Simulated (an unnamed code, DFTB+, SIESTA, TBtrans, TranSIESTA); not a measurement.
# Transport through Li chain with one O atom in line (relaxed at zero bias, lead layers held), part 5 of 6

Which level of theory is enough for the transmission of Li chain with one O atom in line (relaxed at zero bias, lead layers held)? The current runs along the third cell vector; the first and last atoms are layers of the leads.

SIESTA 5.4.2, the unnamed code, TranSIESTA 5.4.2, TBtrans 5.4.2 and DFTB+ 25.1; PBE, numerical atomic orbitals (DZP), PseudoDojo norm-conserving files converted to PSML; other levels are named step by step (the session's first sound run).

So far, conductance (G₀): step 6 (T(E) at 0 V, case PBE, DZP) 4.5e-5; step 13 (case basis SZP) 2.0e-4.

## (14) The junction as a periodic cell, case GFN1-xTB

This step: GFN1-xTB Hamiltonian of the periodic cell between leads' self-energies (DFTB+ 25.1).

Changed here: GFN1-xTB. A cheaper Hamiltonian on the same geometry shows what the approximation costs. The periodic cell gives self-consistent charges, from which the Hamiltonian is then written out; one principal layer of the lead was run in the same way.

Contents of dftb_in.hsd:

```
Geometry = GenFormat {
  <<< "geo.gen"
}
Hamiltonian = xTB {
  Method = "GFN1-xTB"
  SccTolerance = 1e-06
  MaxSccIterations = 300
  Mixer = Broyden {
    MixingParameter = 0.1
  }
  Filling = Fermi {
    Temperature [K] = 300
  }
  KPointsAndWeights = SupercellFolding {
    1 0 0
    0 1 0
    0 0 2
    0.0 0.0 0.0
  }
}
Options {
  WriteChargesAsText = Yes
}
Analysis {
  MullikenAnalysis = Yes
  PrintForces = Yes
}
ParserOptions {
  ParserVersion = 14
}
```

Contents of geo.gen:

```
11 S
  Li O
   1 1     4.500000     4.500000     1.475000
   2 1     4.500000     4.500000     4.425000
   3 1     4.500000     4.500000     7.375000
   4 1     4.500000     4.500000    10.205235
   5 1     4.500000     4.500000    13.491966
   6 2     4.500000     4.500000    15.138601
   7 1     4.500000     4.500000    16.785237
   8 1     4.500000     4.500000    20.071964
   9 1     4.500000     4.500000    22.902200
  10 1     4.500000     4.500000    25.852200
  11 1     4.500000     4.500000    28.802200
  0.0 0.0 0.0
  9.000000 0.000000 0.000000
  0.000000 9.000000 0.000000
  0.000000 0.000000 30.277200
```

Started as:

```console
$ OMP_NUM_THREADS=2 dftb+ > dftb.out
```

The log of the run:

```text
|  DFTB+ development version (commit: a23bfb2)
[...]
WARNING!
-> Dipole printed for extended system : value printed is not well defined
[...]
Mode:                        Static calculation
Self consistent charges:     Yes
SCC-tolerance:                 0.100000E-05
Max. scc iterations:                    300
[...]
Electronic solver:           Relatively robust
Mixer:                       Broyden mixer
[...]
-> parametrization:          GFN1-xTB
-> repulsion:                Yes
-> dispersion:               Yes
-> halogen bonding:          Yes
-> electrostatics:           Yes
   -> isotropic:             Yes
   -> anisotropic:           No
   -> third-order:           Yes
[...]
Included shells:            Li:  s, p
                             O:  s, p
[...]
***  Geometry step: 0
 iSCC Total electronic   Diff electronic      SCC error
    1   -0.80770559E+01    0.00000000E+00    0.18256962E+01
    2   -0.81589221E+01   -0.80770559E+01    0.15797307E+01
    3   -0.82078576E+01   -0.81866205E-01    0.59263894E+00
    4   -0.29150463E+00   -0.48935504E-01    0.51563121E+01
    5    0.75962751E+00    0.79163530E+01    0.54543325E+01
    6    0.42432936E+00    0.10511321E+01    0.53635976E+01
    7    0.92264371E-01   -0.33529815E+00    0.51618594E+01
    8   -0.83679226E+01   -0.33206499E+00    0.12107449E+01
    9   -0.72221692E+01   -0.84601869E+01    0.24293211E+01
   10   -0.72255773E+01    0.11457534E+01    0.28509457E+01
   11   -0.74793645E+01   -0.34081445E-02    0.26745774E+01
   12   -0.81353697E+01   -0.25378712E+00    0.15646388E+01
   13   -0.74330388E+01   -0.65600519E+00    0.21068657E+01
   14   -0.78749332E+01    0.70233081E+00    0.15773886E+01
   15   -0.79184934E+01   -0.44189432E+00    0.14958390E+01
   16   -0.80354082E+01   -0.43560212E-01    0.11793559E+01
   17   -0.81431940E+01   -0.11691480E+00    0.88040539E+00
   18   -0.82946474E+01   -0.10778578E+00    0.43837629E+00
   19   -0.84012044E+01   -0.15145344E+00    0.26418108E+00
[...]
20   -0.84024865E+01   -0.10655698E+00    0.22271669E+00
   21   -0.68336106E+01   -0.12820792E-02    0.26467366E+01
   22   -0.82468976E+01    0.15688758E+01    0.76870239E+00
   23   -0.83328323E+01   -0.14132869E+01    0.69149431E+00
   24   -0.67942143E+01   -0.85934689E-01    0.26073725E+01
[... further lines left out ...]
   44   -0.84041558E+01   -0.50422639E-03    0.17451203E-01
   45   -0.84041573E+01   -0.39988772E-05    0.16477355E-01
   46   -0.84038503E+01   -0.15255050E-05    0.37811732E-01
   47   -0.84040786E+01    0.30694903E-03    0.20397773E-01
   48   -0.84040900E+01   -0.22822797E-03    0.19119406E-01
   49   -0.84041808E+01   -0.11464678E-04    0.70042028E-02
   50   -0.84041693E+01   -0.90793669E-04    0.52986957E-02
   51   -0.84041816E+01    0.11562060E-04    0.23444558E-02
   52   -0.84041803E+01   -0.12285594E-04    0.19828352E-02
   53   -0.84041846E+01    0.12835663E-05    0.47038592E-02
   54   -0.84041885E+01   -0.43122236E-05    0.24552976E-02
   55   -0.84041905E+01   -0.38849162E-05    0.34531447E-02
   56   -0.84041915E+01   -0.20123541E-05    0.27567560E-02
   57   -0.84041929E+01   -0.10518122E-05    0.32051587E-02
   58   -0.84041980E+01   -0.13284230E-05    0.80958065E-03
   59   -0.84041995E+01   -0.51790449E-05    0.12957014E-02
[...]
60   -0.84042005E+01   -0.14932753E-05    0.15608969E-03
   61   -0.84042005E+01   -0.91701747E-06    0.21580458E-03
   62   -0.84042005E+01   -0.55442886E-08    0.17778731E-03
   63   -0.84042004E+01   -0.38070963E-07    0.47284291E-04
   64   -0.84042003E+01    0.98351880E-07    0.36439366E-04
   65   -0.84042004E+01    0.66821446E-07    0.60825470E-04
   66   -0.84042004E+01   -0.53253071E-07    0.39057613E-05
[...]
67   -0.84042004E+01    0.25774483E-07    0.47035769E-06
Total Energy:                       -8.3898694948 H         -228.3000 eV
Extrapolated to 0K:                 -8.3901797022 H         -228.3084 eV
Total Mermin free energy:           -8.3904899096 H         -228.3168 eV
```

This step gave:

```
Fermi energy : -9.957 eV
```

## (15) Transmission at zero bias

Contents of run.py:

```python
import json, re
import numpy as np
from numpy.linalg import inv, eigh, eigvalsh

Ha = 27.211386
n_lead, slices = 3, [0, 3, 8]      # atoms of a principal layer; first atom of each slice of the device
order = list(range(11))      # atoms of the device by height
energies = np.arange(-2.0125, 2.0125 + 1e-9, 0.025)
eta, temperature, mesh, align = 0.0001, 300, (1, 1), True


def read(path):
    """Blocks (atom, neighbour, cell, matrix) of hamreal1.dat or overreal.dat."""
    words = re.sub(r'#.*', '', open(path).read()).split()
    n = int(words[0])
    norb = [int(w) for w in words[3:1 + 3 * n:3]]
    blocks, i = [], 1 + 3 * n
    while i < len(words):
        a, b, cell = int(words[i]) - 1, int(words[i + 2]) - 1, [int(w) for w in words[i + 3:i + 6]]
        m = np.array(words[i + 6:i + 6 + norb[a] * norb[b]], float).reshape(norb[a], norb[b])
        blocks.append((a, b, cell, m))
        i += 6 + m.size
    return np.r_[0, np.cumsum(norb)], blocks


def matrix(data, k, R):
    """The block between cell 0 and cell R along the current, at wave vector k across it."""
    at, blocks = data
    M = np.zeros((at[-1], at[-1]), complex)
    for a, b, c, m in blocks:
        phase = np.exp(2j * np.pi * (k[0] * c[0] + k[1] * c[1]))
        if c[2] == R:
            M[at[a]:at[a + 1], at[b]:at[b + 1]] += m * phase
        if c[2] == -R and a != b:      # a pair of unlike atoms is listed once
            M[at[b]:at[b + 1], at[a]:at[a + 1]] += m.T * phase.conjugate()
    return M


def fermi_level(folder):
    return float(re.search(r'Fermi level:.*H +(\S+) eV', open(folder + '/detailed.out').read())[1])


def surface(a0, a1):
    es, e, a, b = a0.copy(), a0.copy(), a1[0].copy(), a1[1].copy()
    for _ in range(200):
        g = inv(e)
        ag, bg = a @ g, b @ g
        es, e = es - ag @ b, e - ag @ b - bg @ a
        a, b = -ag @ a, -bg @ b
        if abs(a).max() < 1e-11:
            break
    return inv(es)


files = {f: [read(f'{f}/{x}') for x in ('hamreal1.dat', 'overreal.dat')] for f in ('lead', 'device')}
fermi = fermi_level('device')
at = files['device'][0][0]
cut = [np.concatenate([np.arange(at[a], at[a + 1]) for a in order[i:j]]) for i, j in zip(slices, slices[1:] + [len(order)])]
points = [(i, j) for i in range(mesh[0]) for j in range(mesh[1]) if (i, j) <= (-i % mesh[0], -j % mesh[1])]
weights = [(1 if (i, j) == (-i % mesh[0], -j % mesh[1]) else 2) / (mesh[0] * mesh[1]) for i, j in points]
T, N, top, tail, dropped = np.zeros(len(energies)), np.zeros(len(energies)), np.zeros((3, len(energies))), 0.0, 0.0
for (i, j), w in zip(points, weights):
    k = (i / mesh[0], j / mesh[1])
    H, S = Ha * matrix(files['device'][0], k, 0), matrix(files['device'][1], k, 0)
    (H0, H1, H2), (S0, S1) = [Ha * matrix(files['lead'][0], k, R) for R in range(3)], [matrix(files['lead'][1], k, R) for R in range(2)]
    n = len(H0)
    shift = np.mean(np.diag(H)[:n] - np.diag(H0)).real if align else fermi - fermi_level('lead')
    H0, H1, zero = H0 + shift * S0, H1 + shift * S1, fermi_level('lead') + shift
    tail = max(tail, abs(H2).max())
    dropped = max([dropped] + [abs(H[np.ix_(a, b)]).max() for a, b in zip(cut, cut[2:])])
    for m, e in enumerate(energies):
        z = zero + e + 1j * eta
        a0, up, down = z * S0 - H0, z * S1 - H1, z * S1.conj().T - H1.conj().T
        sl, sr = down @ surface(a0, (down, up)) @ up, up @ surface(a0, (up, down)) @ down
        gl, gr = 1j * (sl - sl.conj().T), 1j * (sr - sr.conj().T)
        A = (zero + e) * S - H
        g = g1 = inv(A[np.ix_(cut[0], cut[0])] - sl)
        for a, b in zip(cut, cut[1:]):
            v = A[np.ix_(a, b)]
            g = inv(A[np.ix_(b, b)] - v.conj().T @ g @ v - (sr if b is cut[-1] else 0))
            g1 = -g1 @ v @ g
        x, u = eigh(gl)
        root = u * np.sqrt(x.clip(0))
        t = eigvalsh(root.conj().T @ g1 @ gr @ g1.conj().T @ root)[::-1].clip(0)
        bulk = inv(a0 - sl - sr)
        T[m] += w * t.sum()
        N[m] += w * np.trace(gl @ bulk @ gr @ bulk.conj().T).real
        top[:, m] += w * t[:3]

print(f'orbitals: device {at[-1]}, principal layer {n}; slices {len(cut)}; k points {len(points)}')
print(f'Fermi level of the device cell {fermi:.4f} eV; shift of the lead {shift:.4f} eV; zero of energy (Fermi level of the lead) {zero:.4f} eV')
print(f'largest element left out: past the next layer of the lead {tail:.1e} eV, between slices {dropped:.1e} eV')
print('  E-E_F (eV)   T (one spin)   channels   three largest eigenchannels')
for row in zip(energies, T, N, *top):
    print('%10.3f  %12.4e  %9.4f  %10.3e %10.3e %10.3e' % row)
kT = 8.617333e-5 * temperature
fine = np.linspace(energies[0], energies[-1], 6001)
y = np.exp(np.interp(fine, energies, np.log(T + 1e-30)))
f = 1 / (1 + np.exp(np.clip(fine / kT, -200, 200)))
G = np.trapezoid(y * f * (1 - f) / kT, fine)
seebeck = -np.trapezoid(y * f * (1 - f) / kT * fine, fine) / (G * temperature) * 1e6
print(f'conductance at {temperature} K: {G:.5g} G0 a cell; thermopower {seebeck:.4g} uV/K')
json.dump(dict(E=energies.tolist(), T=T.tolist(), N=N.tolist(), top=top.tolist(), G=G, seebeck=seebeck, tail=tail, dropped=dropped,
               shift=shift, orbitals=int(at[-1]), lead=n), open('result.json', 'w'))
```

device/dftb_in.hsd, as its differences from dftb_in.hsd of step 14:

```diff
@@ -19,9 +19,7 @@
   }
+  ReadInitialCharges = Yes
 }
 Options {
-  WriteChargesAsText = Yes
-}
-Analysis {
-  MullikenAnalysis = Yes
-  PrintForces = Yes
+  ReadChargesAsText = Yes
+  WriteRealHS = Yes
 }
```

Started as:

```console
$ (cd lead && OMP_NUM_THREADS=2 dftb+ > dump.out)
$ (cd device && OMP_NUM_THREADS=2 dftb+ > dump.out)
$ OMP_NUM_THREADS=1 python run.py
```

The log of the run:

```text
orbitals: device 44, principal layer 12; slices 3; k points 1
Fermi level of the device cell -9.9569 eV; shift of the lead 0.0325 eV; zero of energy (Fermi level of the lead) -9.8710 eV
largest element left out: past the next layer of the lead 1.7e-01 eV, between slices 1.1e-02 eV
  E-E_F (eV)   T (one spin)   channels   three largest eigenchannels
    -2.013    1.5559e-17     0.0000   1.556e-17  1.319e-21  1.501e-25
    -1.988    1.8802e-17     0.0000   1.880e-17  2.680e-21  1.896e-25
    -1.963    2.2761e-17     0.0000   2.276e-17  4.994e-21  2.395e-25
    -1.938    2.7603e-17     0.0000   2.759e-17  8.782e-21  3.027e-25
    -1.913    3.3539e-17     0.0000   3.352e-17  1.482e-20  3.824e-25
    -1.888    4.0832e-17     0.0000   4.081e-17  2.426e-20  4.833e-25
    -1.863    4.9817e-17     0.0000   4.978e-17  3.880e-20  6.108e-25
    -1.838    6.0914e-17     0.0000   6.085e-17  6.094e-20  7.722e-25
    -1.813    7.4654e-17     0.0000   7.456e-17  9.438e-20  9.764e-25
    -1.788    9.1718e-17     0.0000   9.157e-17  1.445e-19  1.235e-24
    -1.763    1.1297e-16     0.0000   1.127e-16  2.193e-19  1.563e-24
    -1.738    1.3952e-16     0.0000   1.392e-16  3.305e-19  1.979e-24
    -1.713    1.7280e-16     0.0000   1.723e-16  4.954e-19  2.507e-24
    -1.688    2.1464e-16     0.0000   2.139e-16  7.393e-19  3.178e-24
    -1.663    2.6746e-16     0.0000   2.664e-16  1.100e-18  4.031e-24
    -1.638    3.3437e-16     0.0000   3.327e-16  1.633e-18  5.118e-24
    -1.613    4.1946e-16     0.0000   4.170e-16  2.421e-18  6.506e-24
    -1.588    5.2812e-16     0.0000   5.245e-16  3.589e-18  8.279e-24
    -1.563    6.6750e-16     0.0000   6.622e-16  5.321e-18  1.055e-23
    -1.538    8.4709e-16     0.0000   8.392e-16  7.897e-18  1.346e-23
    -1.513    1.0796e-15     0.0000   1.068e-15  1.174e-17  1.720e-23
    -1.488    1.3823e-15     0.0000   1.365e-15  1.749e-17  2.203e-23
    -1.463    1.7783e-15     0.0000   1.752e-15  2.613e-17  2.826e-23
    -1.438    2.2995e-15     0.0000   2.260e-15  3.919e-17  3.634e-23
[... further lines left out ...]
     1.437    3.6851e-03     0.9999   3.685e-03  1.292e-13  1.742e-15
     1.462    4.2750e-03     0.9999   4.275e-03  1.003e-13  3.277e-15
     1.487    4.8947e-03     0.9999   4.895e-03  7.903e-14  6.138e-15
     1.512    5.5420e-03     0.9999   5.542e-03  6.307e-14  1.153e-14
     1.537    6.2145e-03     0.9999   6.215e-03  5.088e-14  2.188e-14
     1.562    6.9103e-03     0.9999   6.910e-03  4.223e-14  4.223e-14
     1.587    7.6274e-03     0.9999   7.627e-03  8.363e-14  8.363e-14
     1.612    8.3640e-03     0.9999   8.364e-03  1.716e-13  1.716e-13
     1.637    9.1183e-03     0.9999   9.118e-03  3.697e-13  3.697e-13
     1.662    9.8889e-03     0.9999   9.889e-03  8.527e-13  8.527e-13
     1.687    1.0674e-02     0.9999   1.067e-02  2.171e-12  2.171e-12
     1.712    1.1473e-02     0.9999   1.147e-02  6.448e-12  6.448e-12
     1.737    1.2283e-02     0.9999   1.228e-02  2.516e-11  2.516e-11
     1.762    1.3105e-02     0.9999   1.310e-02  1.887e-10  1.887e-10
     1.787    1.4096e-02     2.9942   1.394e-02  8.032e-05  8.032e-05
     1.812    1.5801e-02     2.9978   1.478e-02  5.128e-04  5.128e-04
     1.837    1.7443e-02     2.9983   1.562e-02  9.104e-04  9.104e-04
     1.862    1.9054e-02     2.9986   1.648e-02  1.289e-03  1.289e-03
     1.887    2.0653e-02     2.9988   1.734e-02  1.658e-03  1.658e-03
     1.912    2.2254e-02     2.9989   1.820e-02  2.026e-03  2.026e-03
     1.937    2.3867e-02     2.9990   1.907e-02  2.398e-03  2.398e-03
     1.962    2.5500e-02     2.9990   1.994e-02  2.778e-03  2.778e-03
     1.987    2.7156e-02     2.9991   2.082e-02  3.169e-03  3.169e-03
     2.012    2.8841e-02     2.9991   2.170e-02  3.572e-03  3.572e-03
conductance at 300 K: 0.28777 G0 a cell; thermopower 20.32 uV/K
```

The run finished; it serves as a test, and its numbers are not taken as the result.

At this level couplings of over 0.01 eV reach past the next principal layer and are left out of the leads, so its transmission is not used.

Side by side:

```csv
quantity,this run,sound run,difference
transmission at the Fermi level,0.29944,3.628e-5,0.299
open channels of the lead,1.9987,0.99948,0.999
conductance (G₀),0.28777,4.481e-5,0.288
thermopower (μV/K),20.321,-125.28,146
```

The two runs differ clearly in the transmission at the Fermi level: 0.299 against 3.6e-5.

## (16) The junction as a periodic cell, case GFN2-xTB

This step: GFN2-xTB Hamiltonian of the periodic cell between leads' self-energies (DFTB+ 25.1).

Changed here: GFN2-xTB. A cheaper Hamiltonian on the same geometry shows what the approximation costs.

dftb_in.hsd, as its differences from that of step 14:

```diff
@@ -4,3 +4,3 @@
 Hamiltonian = xTB {
-  Method = "GFN1-xTB"
+  Method = "GFN2-xTB"
   SccTolerance = 1e-06
```

geo.gen is that of step 14.

Started as:

```console
$ OMP_NUM_THREADS=2 dftb+ > dftb.out
```

The log of the run:

```text
|  DFTB+ development version (commit: a23bfb2)
[...]
WARNING!
-> Dipole printed for extended system : value printed is not well defined
[...]
Mode:                        Static calculation
Self consistent charges:     Yes
SCC-tolerance:                 0.100000E-05
Max. scc iterations:                    300
[...]
Electronic solver:           Relatively robust
Mixer:                       Broyden mixer
[...]
-> parametrization:          GFN2-xTB
-> repulsion:                Yes
-> dispersion:               Yes
[...]
5   -0.65483731E+01   -0.57933577E+00    0.22342482E+01
[... further lines left out ...]
  180   -0.66037158E+01    0.89184415E-07    0.10355153E-04
  181   -0.66037161E+01    0.26953021E-06    0.22757272E-05
  182   -0.66037159E+01   -0.25706003E-06    0.35548544E-05
  183   -0.66037161E+01    0.15092258E-06    0.30816978E-05
[...]
184   -0.66037161E+01   -0.20595019E-06    0.74984427E-06
Total Energy:                       -6.5834777201 H         -179.1455 eV
Extrapolated to 0K:                 -6.5834804244 H         -179.1456 eV
Total Mermin free energy:           -6.5834831286 H         -179.1457 eV
```

This step gave:

- Fermi energy: -6.249 eV

(Continued in part 6 of 6.)

[Logs are printed without paths, hosts, clocks, repeated set-up lines and the standing remarks that a program may print on its own settings, such as how far it seeks lower states.]

[Hosts, paths, dates, database ids (printed as entryN), source tags and the programs' standing remarks are cut or masked in the printed files.]

[The hand estimate by Mott's formula is printed only where it lies within 25 % of the full integral.]
